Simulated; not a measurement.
Trial structure of HfS5, not yet relaxed:

```
Hf S
1.0
     5.75849    0.00000    0.00000
    -2.87925    4.98700    0.00000
     0.00000    0.00000    4.72583
Hf S
1 5
Cartesian
  0.0000 0.0000 0.0000
  2.8792 0.0000 2.3629
  1.4396 2.4935 2.3629
  -1.4396 2.4935 2.3629
  0.0000 3.3247 0.0000
  2.8792 1.6623 0.0000
```

These are results of an electronic-structure code, DFT PBE, scalar-relativistic, plane waves, PAW, not measurements. Settings: cutoff 420 eV, Γ-centred mesh 3×3×4 on the computed 6-atom cell, Gaussian smearing of 0.10 eV; no spin polarisation.

Formation energies are uncorrected and refer to the elements' standard structures at the same level.

Task: What does a single point on this coarse mesh give?

Result: The pressure is -12.5 GPa (the mean over three directions, positive in compression), the largest force is 0.00 eV/Å (symmetry fixes the atoms), and the energy is +1.08 eV/atom against the elements. The shortest distance is 2.88 Å.

Task: How much does it gain on relaxing, and where does it end?

Result: Relaxing gains about 0.88 eV/atom (the start's value is from the coarse mesh, so the gain is rough) in 27 ionic steps and ends at +0.20 eV/atom on the finer mesh. The symmetry stays P6/mmm (No. 191). The volume per atom shrinks by 3.8 %, from 22.6 to 21.8 Å³. The shortest distance goes from 2.88 Å (S–S) to 2.32 Å (S–S). The ratio c/a of the conventional cell changes by a factor of 1.84. Conventional cell: a = 4.642 Å, c = 7.001 Å. Around Hf lie 6 S at 2.68 Å; S on a site of symmetry mmm is surrounded by 4 S at 2.32 Å; S on a site of symmetry -6m2 has 3 Hf at 2.68 Å and 3 S at 2.68 Å.

The last run used a 12×12×6 mesh (in the run's order of axes) for its 6-atom cell and Gaussian smearing of 0.10 eV. No dispersion correction is applied, so the spacing and binding between layers, chains or molecules are poorly described. These runs have no spin–orbit coupling, which can matter for Hf. The cell is a metal run without spin; a magnetic state may lie lower. The reference form of S is held partly by dispersion forces, which this level lacks. The relaxation can't lower the symmetry of the start. Symmetry constrained the relaxation, so the result can be a saddle point. Another cell of HfS5 relaxed alike, in I4/m, lies 297 meV/atom lower, so this cell isn't the stable form at this level.

Wall times with 6 atoms in the input, where recorded: PBE single point, 5.3 s; PBE cell relaxation (4 runs), 60 s to 2.9 min each. They ran on one thread of Intel Xeon at 2.5 GHz (Skylake/Cascade Lake). Launch command: `dft run input.yaml --threads 1 --pin off --max-ram 2560MiB --backend cpu --events-out ev --progress --plain --runs-dir out`. The times give a sense of scale, and aren't a controlled comparison. The hosts were shared, and the program was a development build.
